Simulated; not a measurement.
Theory: DFT PBE, scalar-relativistic, plane waves, PAW. All cells share a 420 eV cutoff and Γ-centred k meshes spaced at most about 0.3 Å⁻¹ (about 0.25 or finer for metals, 2π included). No spin polarisation.

Each guess is relaxed in cell and atoms at zero pressure, on a coarse mesh first where it starts far from rest and then on a converged one. The steps can't lower the symmetry of the start, but it can rise. Energies are static (0 K, no zero-point motion).

Two unrelaxed guesses for CsSi2N3:

A.

```yaml
crystal:
  lattice:
    - [5.62691, 0.00000, 0.00000]
    - [-2.81345, 4.87304, 0.00000]
    - [0.00000, 0.00000, 4.24043]
  atoms:
    - { symbol: Cs, position: [0.00000, 0.00000, 0.00000] }
    - { symbol: Si, position: [0.66667, 0.33333, 0.00000] }
    - { symbol: Si, position: [0.33333, 0.66667, 0.00000] }
    - { symbol: N, position: [0.50000, 0.00000, 0.50000] }
    - { symbol: N, position: [0.50000, 0.50000, 0.50000] }
    - { symbol: N, position: [0.00000, 0.50000, 0.50000] }
```

B.

```yaml
crystal:
  lattice:
    - [4.40193, 0.00000, 0.00000]
    - [-2.20096, 3.81218, 0.00000]
    - [0.00000, 0.00000, 7.97944]
  atoms:
    - { symbol: Cs, position: [0.00000, 0.00000, 0.50000] }
    - { symbol: Si, position: [0.00000, 0.00000, 0.17734] }
    - { symbol: Si, position: [0.00000, 0.00000, 0.82266] }
    - { symbol: N, position: [0.00000, 0.00000, 0.00000] }
    - { symbol: N, position: [0.33333, 0.66667, 0.72309] }
    - { symbol: N, position: [0.66667, 0.33333, 0.27691] }
```

Question: Do they relax into the same structure? If not, which is lower?

Answer: No. B ends lower, by 0.84 eV/atom. A: P6/mmm at 19.4 Å³/atom → P6/mmm at 11.7 Å³/atom; B: P-3m1 at 22.3 Å³/atom → P-3m1 at 13.6 Å³/atom. The shortest distance is 2.09 Å (Si–N) in the end of A and 1.61 Å (Si–N) in the end of B. End of A. Conventional cell: a = 5.443 Å, c = 2.741 Å. Cs has 2 Cs at 2.74 Å, 12 N at 3.05 Å and 6 Si at 3.14 Å; Si has 6 N at 2.09 Å, 2 Si at 2.74 Å, 3 Cs at 3.14 Å and 3 Si at 3.14 Å; around N lie 4 Si at 2.09 Å, 6 N at 2.72–2.74 Å and 4 Cs at 3.05 Å. End of B. Conventional cell: a = 3.078 Å, c = 9.936 Å. Cs is surrounded by 6 Cs at 3.08 Å, 6 N at 3.20 Å and 2 Si at 3.36 Å; around Si lie 1 N at 1.61 Å, 3 N at 1.91 Å, 7 Si at 3.08–3.22 Å and 1 Cs at 3.36 Å; around N on a site of symmetry -3m lie 2 Si at 1.61 Å; 1 more site not described.

Ends held by symmetry can be saddle points. A magnetic state wasn't ruled out in cells without spin, among them P-3m1, P6/mmm.
